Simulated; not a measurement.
**Two states of VN**

```
V N
1.0
     2.16371    2.16371    0.00000
    -2.16371    2.16371    0.00000
     0.00000    0.00000    4.32742
V N
2 2
Direct
  0.00000 0.00000 0.00000
  0.50000 0.50000 0.50000
  0.00000 0.00000 0.50000
  0.50000 0.50000 0.00000
```

Single point with r2SCAN, with U_eff = 2.75 eV on V d (all-electron-ortho-atomic projectors). Cutoff 500 eV, PAW datasets, 7×7×5 Γ-centred k mesh, fermi-dirac filling (width 0.1 eV).

State A: V1 up, V2 up (collinear spin). State B: V1 up, V2 down (collinear spin).

Question: Which state is lower, and how do they differ?

Answer: State B is lower by 40.5 meV an atom at zero smearing.

```csv
state,free energy (meV/atom),largest moment in a small sphere (μB),net moment (μB/cell),gap on mesh (eV),pressure (GPa),largest force (eV/Å)
A,40.4,1.65,3.98,0.05 (under the smearing),-7.5,0.00
B,0.0,1.58,0.00,metal,-11.0,0.00
```

Origin: a known structure type with other elements, at an estimated volume, so it need not be a known compound. Caveats: another magnetic order, which this cell may not hold, can open a gap; atoms or cell far from equilibrium.

Of two timed runs behind this (inputs of 4 atoms), the shorter took 2.3 min of wall time and the longer 2.8 min, on one thread (processor not recorded). The program was a development build.
